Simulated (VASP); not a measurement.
# CdSe: transport in the constant relaxation-time approximation

CdSe, P6_3mc (no. 186), 4 atoms in the cell. PBE, Boltzmann transport, constant relaxation time; PAW potentials Cd, Se (PBE set).

Dense mesh (KPOINTS_ELPH): 47 × 47 × 25.

## Input

INCAR:
```
SYSTEM = CdSe
PREC = Accurate
ENCUT = 440
EDIFF = 1E-8
LREAL = .FALSE.
LASPH = .TRUE.
LWAVE = .FALSE.
LCHARG = .FALSE.
ALGO = Normal
NELM = 100
ISMEAR = 0
SIGMA = 0.01
EFERMI = MIDGAP
GGA = PE
ELPH_MODE = TRANSPORT
ELPH_SCATTERING_APPROX = CRTA
TRANSPORT_RELAXATION_TIME = 1E-14
ELPH_ISMEAR = -24
ELPH_SELFEN_TEMPS = 300 500 700 900
ELPH_SELFEN_CARRIER_DEN = -5e19 -5e18 5e18 5e19
TRANSPORT_NEDOS = 5001
ELPH_FERMI_NEDOS = 5001
KPAR = 4
ELPH_NBANDS = 26
```

KPOINTS:
```
Automatic mesh
0
Gamma
  8 8 5
  0 0 0
```

KPOINTS_ELPH:
```
Automatic mesh
0
Gamma
  47 47 25
  0 0 0
```

POSCAR:
```
CdSe
1.0
    4.3000000000      0.0000000000      0.0000000000
   -2.1500000000      3.7239092363      0.0000000000
    0.0000000000      0.0000000000      7.0200000000
Cd Se
2 2
Direct
    0.6666666667      0.3333333333      0.5000000000
    0.3333333333      0.6666666667      0.0000000000
    0.6666666667      0.3333333333      0.8850000000
    0.3333333333      0.6666666667      0.3850000000
```

Commands:
```
cat potpaw_PBE.64/Cd/POTCAR potpaw_PBE.64/Se/POTCAR > POTCAR
mpirun -np 4 vasp_std > vasp.out
```

## Result

- Electron mobility at 300 K (cm^2/(V s)): 191
- Hole mobility at 300 K (cm^2/(V s)): 16
- Electrons less holes for that mobility (10^18 cm^-3): 5.00
- Holes less electrons for that mobility (10^18 cm^-3): 5.00
- Seebeck coefficient under electron doping at 300 K (uV/K): -77
- Seebeck coefficient under hole doping at 300 K (uV/K): 445

Transport by carrier density, chemical potential or approximation:

| approximation | T (K) | electrons less holes (cm^-3) | conductivity (S/m) | mobility (cm^2/(V s)) | Seebeck (uV/K) |
|---|---|---|---|---|---|
| CRTA | 300 | -5.00e+19 | 1.25e+04 | 15.6 | 252.4 |
| CRTA | 300 | -5.00e+18 | 1.25e+03 | 15.6 | 445.5 |
| CRTA | 300 | 5.00e+18 | 1.53e+04 | 191 | -77.2 |
| CRTA | 300 | 5.00e+19 | 8.8e+04 | 110 | -24.7 |

Limits: Conductivity, mobility and heat conductivity scale with the typed relaxation time, here the same at all temperatures, so the change of scattering with temperature is missing; runs without spin-orbit coupling miss its shifts and splittings of the bands, which are large with heavy elements; mobilities and Seebeck coefficients hold at a net 5e+18 electrons or 5e+18 holes per cm3, the lowest densities typed.

VASP 6.6.1 took 906 s on 4 cores (AMD EPYC 7R13 (Zen 3)), a shared host.
